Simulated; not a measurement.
## What DFT gives for YC₂

```
C Y
1.0
     3.62133    0.00000    0.00000
    -1.81066    3.13616    0.00000
     0.00000    0.00000    3.53030
C Y
2 1
Direct
  0.33330 0.66670 0.50000
  0.66660 0.33330 0.50000
  0.00000 0.00000 0.00000
```

Single point with PBEsol, no spin polarisation. Cutoff 420 eV, PAW datasets, 11×11×10 Γ-centred k mesh, fermi-dirac filling (width 0.1 eV).

What do density and ELF say about some of the short contacts?

C–C at 2.09 Å: least valence density 0.49 e/Å³ and ELF 0.50 there. Y–C at 2.74 Å: least valence density 0.20 e/Å³ and ELF 0.11 there. These are pseudo-fields; inside the PAW spheres they differ from the all-electron ones.

What is the formation energy?

0.94 eV an atom against the elements' usual phases (free molecules for gases, crystals otherwise, with no correction for O₂ or N₂), so at this geometry it isn't bound against them. Relaxing would lower it.

Metal or insulator?

It is a metal, with about 1.5 states/eV a cell as the mean within 0.25 eV of the Fermi level, mostly C p (53 %), Y d (29 %) and C s (15 %).

Are the atoms at rest?

The forces vanish by the symmetry of the sites.

What does the stress say?

The pressure is -21.3 GPa (compression positive), so with the atoms held at these fractions the cell would first shrink. The principal stresses -26.1, -26.1, -11.7 GPa differ, so its shape would change too.

Origin: a known structure type with other elements, at an estimated volume, so it need not be a known compound. Caveats: atoms or cell far from equilibrium.

Time and hardware: the run behind this (3 atoms in its input) took 15 s of wall time on one thread (processor not recorded). The program was a development build.
